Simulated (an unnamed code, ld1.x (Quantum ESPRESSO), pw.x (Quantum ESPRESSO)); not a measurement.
Equation-of-state test of one ultrasoft potential (Cd)

ld1.x (Quantum ESPRESSO) 7.5 input, shortened:

```
&input
   title='Cd', zed=48., rel=1, dft='PBE', iswitch=3,
   config='[Kr] 4d10 5s2 5p0 5d-2'
 /
 &inputp
   pseudotype=3, tm=.true., lloc=-1, rcloc=2.10,
   nlcc=.true., rcore=1.75
 /
5
5S  1  0   2.00   0.00  1.70  2.35  0.0
5S  1  0   0.00   0.25  1.70  2.35  0.0
5P  2  1   0.00   0.00  3.25  3.60  0.0
5P  2  1   0.00   0.25  3.25  3.60  0.0
5D  3  2  -2.00   0.30  3.20  3.70  0.0
 &test
   configts(1)='5s2 5p0'
 /
```

Atomic tests: cutoffs needed: 6 Ry and 8 Ry (the cutoffs (Ry, on a coarse ladder) from which the occupation-weighted sum of valence levels, in a spherical-Bessel basis at the reference potential, stays within 10 and 1 mRy of its value at 400 Ry); ghost test: no extra level below or beside the all-electron valence levels (s, p, d, f tested) (spherical-Bessel basis up to 400 Ry, 20 bohr box); largest excitation error: -263 meV (all-electron minus pseudo) for 5s0 5p1, out of 5 test configurations.

Crystal test: fcc Cd in pw.x 7.5, no spin, 13³ k-points, Fermi–Dirac smearing 0.01 Ry, cutoffs 40/600 Ry. The lattice is a test structure that the element need not adopt, and mesh and smearing are coarse.

pw.x input:

```
&control
  calculation='scf', prefix='x', pseudo_dir='./', outdir='./tmp', tstress=.true., disk_io='none'
/
&system
  ibrav=0, nat=1, ntyp=1, ecutwfc=40, ecutrho=600, nbnd=8,
  occupations='smearing', smearing='fd', degauss=0.01
/
&electrons
  conv_thr=1e-09, mixing_beta=0.4, electron_maxstep=70
/
ATOMIC_SPECIES
Cd 1.0 Cd.UPF
CELL_PARAMETERS angstrom
  0.00000000 2.25416512 2.25416512
  2.25416512 0.00000000 2.25416512
  2.25416512 2.25416512 0.00000000
ATOMIC_POSITIONS crystal
Cd 0.0000 0.0000 0.0000
K_POINTS automatic
13 13 13 0 0 0
```

```bash
pw.x < Cd.scf.in > Cd.scf.out
```

Q: How does the run end?

A: It converges; the pressure is -3.52 GPa against -0.07 GPa from all-electron LAPW. The largest radius (3.70 bohr) exceeds half the bond length (3.01 bohr), so the spheres overlap, which is one possible source of error among others. This is a poor potential for the solid. The log shows:

```
     using ibrav=0 with symmetry is DISCOURAGED, use correct ibrav instead
     lattice parameter (alat)  =       6.0242  a.u.
     unit-cell volume          =     154.5908 (a.u.)^3
     number of electrons       =         2.00
     number of Kohn-Sham states=            8
     kinetic-energy cutoff     =      40.0000  Ry
     charge density cutoff     =     600.0000  Ry
     scf convergence threshold =      1.0E-09
     Exchange-correlation= PBE
     number of k points=    84  Fermi-Dirac smearing, width (Ry)=  0.0100
     iteration #  1     ecut=    40.00 Ry     beta= 0.40
     total energy              =      -9.77570962 Ry
     estimated scf accuracy    <       0.00284025 Ry
     iteration #  2     ecut=    40.00 Ry     beta= 0.40
     total energy              =      -9.77555529 Ry
     estimated scf accuracy    <       0.00098504 Ry
     iteration #  3     ecut=    40.00 Ry     beta= 0.40
     total energy              =      -9.77557957 Ry
     estimated scf accuracy    <       0.00000063 Ry
     iteration #  4     ecut=    40.00 Ry     beta= 0.40
     total energy              =      -9.77558127 Ry
     estimated scf accuracy    <       0.00000002 Ry
     iteration #  5     ecut=    40.00 Ry     beta= 0.40
     total energy              =      -9.77558128 Ry
     estimated scf accuracy    <          4.7E-09 Ry
     iteration #  6     ecut=    40.00 Ry     beta= 0.40
     the Fermi energy is     3.0938 ev
!    total energy              =      -9.77558128 Ry
     estimated scf accuracy    <          3.8E-10 Ry
     smearing contrib. (-TS)   =      -0.00162021 Ry
     The total energy is F=E-TS. E is the sum of the following terms:
     one-electron contribution =       1.43401310 Ry
     hartree contribution      =       0.00292515 Ry
     xc contribution           =      -9.05825797 Ry
     ewald contribution        =      -2.15264135 Ry
     convergence has been achieved in   6 iterations
          total   stress  (Ry/bohr**3)                   (kbar)     P=      -35.24
     Message from routine punch:
     Nothing written, as per user request (disk_io='none')
```

Timing: one of the runs behind this took 1.3 s on one thread of Arm Neoverse V1. The machine was shared, so the time is rough.
